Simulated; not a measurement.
CaAs₄Rh₆: reading a single point

```
CELL_PARAMETERS angstrom
7.11510 0.02156 -0.01673
-3.53888 6.18173 -0.01305
-0.00872 -0.01289 3.70089
ATOMIC_POSITIONS crystal
Rh 0.51924 0.49369 0.00252
Rh 0.97627 0.48576 0.02543
Rh 0.52694 0.04425 0.99868
As 0.02790 0.01232 0.95698
As 0.84728 0.21235 0.47122
Ca 0.37785 0.20377 0.48905
As 0.83650 0.63778 0.48088
As 0.30658 0.63092 0.02832
Rh 0.16902 0.78457 0.52738
Rh 0.63586 0.82161 0.47301
Rh 0.19733 0.42380 0.49082
```

Level: BLYP, no spin polarisation; 420 eV; 3×3×5 (shifted by 0.5, 0, 0 steps) mesh; gaussian occupations (width 0.0205 eV); the program, fixed geometry.

(1) What do density and ELF say about some of the short contacts?

(2) Is it stable against the elements?

(3) Metal or insulator?

(4) Which element gives electrons and which takes them?

(5) What does the stress say?

Origin: a cell with a point defect, so it need not be a known compound. Caveats: many states at the Fermi level without spin polarisation, so a magnetic state may lie lower; the k mesh is coarse if the cell is a metal; atoms or cell far from equilibrium; forces of this functional can be a tenth off on these datasets.

## Answers

(1) Rh–As at 2.05 Å: least valence density 1.12 e/Å³ and ELF 0.50 there. Ca–Rh at 2.47 Å: least valence density 0.38 e/Å³ and ELF 0.13 there. Rh–Rh at 2.51 Å: least valence density 0.54 e/Å³ and ELF 0.26 there. Both are smooth PAW fields, read partly inside the augmentation spheres.

(2) 0.50 eV an atom against the elements' usual phases (free molecules for gases, crystals otherwise, with no correction for O₂ or N₂), so at this geometry it isn't bound against them. Relaxing would lower it.

(3) It is a metal, with about 6.7 states/eV a cell as the mean within 0.25 eV of the Fermi level, mostly Rh d (70 %) and As p (20 %).

(4) Bader charges in e: Ca +1.06, As -0.11 to +0.49, Rh -0.42 to -0.10. In the mean Ca gives up most and Rh takes most.

(5) The pressure is 45.6 GPa (compression positive), so with the atoms held at these fractions the cell would first expand; the forces are large, so a full relaxation may end otherwise. The principal stresses 36.3, 43.7, 56.9 GPa differ, so its shape would change too.

Cost: the run behind this (11 atoms in its input) took 2.7 min of wall time on 2 threads (processor not recorded). The program was a development build.
